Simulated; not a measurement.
**What DFT gives for KVF$_{3}$**

```
CELL_PARAMETERS angstrom
4.26666 0.00000 0.00000
0.00000 4.26666 0.00000
0.00000 0.00000 4.26666
ATOMIC_POSITIONS crystal
V 0.00000 0.00000 0.00000
F 0.50000 0.00000 0.00000
F 0.00000 0.50000 0.00000
F 0.00000 0.00000 0.50000
K 0.50000 0.50000 0.50000
```

The numbers come from plane-wave PAW DFT: PBE, with U_eff = 5.71 eV on V d (all-electron-ortho-atomic projectors), collinear spin, 420 eV, 6×6×6 Γ-centred k points, fermi-dirac occupations (width 0.0409 eV). Nothing was relaxed.

Magnetic state (reached from a saved solution, and it need not be the lowest): V1 up.

(1) What is the band gap?

(2) Describe some of the short contacts.

(3) Give the spin moments.

(4) Which orbitals make up the band edges?

(5) What does the stress say?

(6) How is the charge shared?

Origin: a known structure type with other elements, at an estimated volume, so it need not be a known compound.

## Answers

(1) The gap is 3.51 eV, indirect or between spins (the least direct gap found is 5.03 eV). A semilocal functional usually gives too small a gap.

(2) V–F at 2.13 Å: least valence density 0.31 e/Å³ and ELF 0.03 there. K–F at 3.02 Å: least valence density 0.05 e/Å³ and ELF 0.02 there, a closed-shell (ionic or weak) contact. These are pseudo-fields; inside the PAW spheres they differ from the all-electron ones.

(3) V1 +2.78 μB of spin moment in Bader basins; net size 3.00 μB a cell.

(4) Within 0.7 eV of the edges, the states project mainly on V d (75 %) and F p (24 %) below the gap and on K s (57 %), V s (20 %) and F s (16 %) above it.

(5) The pressure is -0.7 GPa (compression positive), so with the atoms held at these fractions the cell would first shrink.

(6) Bader charges in e: K +0.89, V +1.65, F -0.85. In the mean V gives up most and F takes most.

The run behind this (5 atoms in its input) needed 58 s on one thread (processor not recorded). The program was a development build.
